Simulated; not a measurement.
The calculation used an electronic-structure code, DFT PBE, scalar-relativistic, plane waves, PAW. Several structures of Zr3SiF2 were relaxed, and the powder pattern of one of them was computed from 10° to 70° in 2θ (λ = 1.5406 Å; lines under 1 % are left out).

Cu Kα1 powder pattern (kinematic, no thermal factors).
```json
{"2θ (°)": "18.01", "relative intensity": "50"}
{"2θ (°)": "24.57", "relative intensity": "49"}
{"2θ (°)": "30.63", "relative intensity": "40"}
{"2θ (°)": "36.49", "relative intensity": "100"}
{"2θ (°)": "40.31", "relative intensity": "47"}
{"2θ (°)": "44.48", "relative intensity": "100"}
{"2θ (°)": "48.93", "relative intensity": "7"}
{"2θ (°)": "50.36", "relative intensity": "19"}
{"2θ (°)": "53.92", "relative intensity": "5"}
{"2θ (°)": "55.49", "relative intensity": "15"}
{"2θ (°)": "62.06", "relative intensity": "12"}
{"2θ (°)": "63.77", "relative intensity": "39"}
{"2θ (°)": "65.67", "relative intensity": "24"}
{"2θ (°)": "68.71", "relative intensity": "2"}
```

**Question.** Which structure gives it?
1. Space group R-3m (No. 166), trigonal, a = 6.237 Å, c = 12.145 Å. Around Zr lie 2 F at 2.23 Å, 2 Si at 2.71 Å and 4 Zr at 3.12 Å; Si is surrounded by 6 Zr at 2.71 Å; F has 3 Zr at 2.23 Å.
2. Space group P6/mmm (No. 191), hexagonal, a = 5.683 Å, c = 3.621 Å. Around Zr lie 4 F at 2.44 Å, 4 Zr at 2.84 Å and 4 Si at 3.37 Å; Si has 6 F at 3.28 Å, 12 Zr at 3.37 Å and 2 Si at 3.62 Å; F is surrounded by 6 Zr at 2.44 Å, 3 F at 3.28 Å and 3 Si at 3.28 Å.
3. Space group P6_3/mmc (No. 194), hexagonal, a = 6.383 Å, c = 7.785 Å. Zr has 2 F at 2.28 Å, 2 Si at 2.64 Å and 2 Zr at 3.09 Å; Si has 6 Zr at 2.64 Å; around F lie 3 Zr at 2.28 Å and 1 F at 2.52 Å.

**Answer.** 2. Its strongest line, at 2θ = 36.49°, has d = λ/(2 sin θ) = 2.461 Å and is the (2 0 0) reflection of the conventional P6/mmm cell with a = 5.683 Å, c = 3.621 Å. The others have their strongest lines at 18.0° (1); 34.4° (3).

The cells needn't be stable.
